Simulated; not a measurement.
**Charge transition levels of K started on a Ti site in cubic perovskite SrTiO3**

Supercell of 40 atoms (a = 7.783 Å, b = 7.783 Å, c = 7.783 Å, α = 90.00°, β = 90.00°, γ = 90.00°), the single k point (¼, ¼, ¼) without its symmetry partners, the program with PAW and plane waves, without spin–orbit coupling. Each charge state was relaxed with PBEsol; where several starts ran, each row takes the lowest. The valence top and gap of the host come from its small cell on a dense mesh, with the band extrema sought between the mesh points, lined up by the mean potential. Energies hold the monopole and alignment terms (assumed dielectric constant 300) and put the Fermi level at the host's valence top.

PBEsol (host gap 1.85 eV):

```csv
charge,energy less that of q = 0 (eV),moment (μB),nearest atoms to the placed atom or the middle of the vacant sites (Å)
0,0.000,3.0,"O 2.27, O 2.28, O 2.31, O 2.32, O 2.32, O 2.39"
−1,0.584,2.0,"O 2.25, O 2.26, O 2.27, O 2.28, O 2.30, O 2.41"
−2,1.027,1.0,"O 2.25, O 2.26, O 2.29, O 2.30, O 2.32, O 2.42"
−3,1.517,0 (no spin),"O 2.24, O 2.27, O 2.28, O 2.29, O 2.30, O 2.32"
```

Task: Where do the PBEsol transition levels lie? A level (q/q′) is [E(q′) − E(q)]/(q − q′).

Result: Among the charges computed, from the valence top: (0/−3) at 0.51 eV. The states −1, −2 are never the lowest among those computed.

Semilocal functionals tend to spread a hole or an electron that a hybrid traps.

The alignment term reaches 1.73 eV here, and the levels are uncertain by a good part of that.

The ideal cubic host may itself distort around the defect, which enters these energies.

Potassium on the Ti site behaves as a triple acceptor: K⁺ replaces formal Ti⁴⁺ and leaves three holes in states that are probably of O 2p character, since K⁺ has a closed shell and no accessible higher oxidation state. The moments of 3.0, 2.0 and 1.0 μB for charges 0, −1 and −2 fit parallel hole spins, filled one at a time. The K–O distances change little with charge, as expected if the added electrons enter oxygen states; they are short for K–O contacts, which reflects a large ion squeezed into a small octahedral site.

The direct (0/−3) step formally implies negative-U behaviour, but the −2 state lies so close to the crossing that this order is not robust. Weak repulsion between spread-out holes, offset by exchange and relaxation, could give such near-degeneracy, as could small errors in the charge corrections. The results therefore support triple-acceptor character more firmly than a particular ionisation depth or the absence of intermediate charges. They do not show whether K would prefer this site to the roomier Sr site.

Timing: 9 of the runs behind this needed 0.3 s to 2.5 min of wall time each (median 2.8 s), on 7 to 8 threads of Arm Neoverse V2 (where recorded), plus one NVIDIA GB300 GPU for 2 of the runs. Of these: PBEsol single point (5 runs), 0.3 to 2.8 s each on 7 to 8 threads, plus one NVIDIA GB300 GPU for 2 of the runs; PBEsol relaxation (3 runs, 40 atoms), 30 s to 2.3 min each on 7 threads. Launch command of the longest: `dft run in.yaml --threads 7 --pin off --max-ram 13300MiB --runs-dir r --events-out ev --progress --plain`. The times give a sense of scale, and aren't a controlled comparison. Some machines were shared with other jobs. The program was a development build.
